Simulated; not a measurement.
Computed with DFT PBE, scalar-relativistic, plane waves, PAW. Settings: cutoff 420 eV, Γ-centred meshes spaced at most about 0.3 Å⁻¹, and about 0.25 Å⁻¹ or finer for metals (2π included), Gaussian smearing. No spin polarisation.

Each guess is relaxed in cell and atoms at zero pressure, on a coarse mesh first where it starts far from rest and then on a converged one. The steps can't lower the symmetry of the start, but it can rise. Energies are static (0 K, no zero-point motion).

Two unrelaxed guesses for BiO4:

A.

```xyz
5
Lattice="0.0000 3.5535 3.5535 3.5535 0.0000 3.5535 3.5535 3.5535 0.0000" Properties=species:S:1:pos:R:3 pbc="T T T"
Bi    0.0000    0.0000    0.0000
O     0.8528    2.7006    2.7006
O     0.8528    0.8528    0.8528
O     2.7006    0.8528    2.7006
O     2.7006    2.7006    0.8528
```

B.

```xyz
5
Lattice="-2.5694 2.5694 2.5694 2.5694 -2.5694 2.5694 2.5694 2.5694 -2.5694" Properties=species:S:1:pos:R:3 pbc="T T T"
Bi    0.0000    0.0000    0.0000
O     1.2847    1.2847   -1.2847
O    -1.2847    1.2847    1.2847
O     1.2847   -1.2847    1.2847
O     1.2847    1.2847    1.2847
```

Question: Do they relax into the same structure? If not, which is lower?

Answer: No. B ends lower, by 0.31 eV/atom. A: F-43m at 17.9 Å³/atom → F-43m at 25.4 Å³/atom; B: Im-3m at 13.6 Å³/atom → Im-3m at 13.3 Å³/atom. Counting O atoms around Bi (those within 1.25 times the shortest such distance or 1.15 times the sum of covalent radii, 1.27 where that leaves under three), the end of A has Bi 4 and the end of B has Bi 8. End of A. Conventional cell: a = 7.981 Å. Around Bi lie 4 O at 2.07 Å; O has 1 Bi at 2.07 Å and 3 O at 2.26 Å. End of B. Conventional cell: a = 5.099 Å. Around Bi lie 8 O at 2.21 Å; O is surrounded by 2 Bi at 2.21 Å and 6 O at 2.55 Å.

Ends held by symmetry can be saddle points. Neither end is the lowest form computed: that has space group I4/mmm (No. 139) and lies 0.84 eV/atom below the better end. Even the lowest of the cells shown lies +0.53 eV/atom against the elements. Spin–orbit coupling, which can matter for Bi, is left out. In Im-3m, F-43m an odd number of electrons in the primitive cell allows no gap without spin; a larger cell or a magnetic state could open one. A magnetic state wasn't ruled out in cells without spin, among them Im-3m, F-43m. Some types were kept out of the candidates beforehand, so the set may lack a known form.
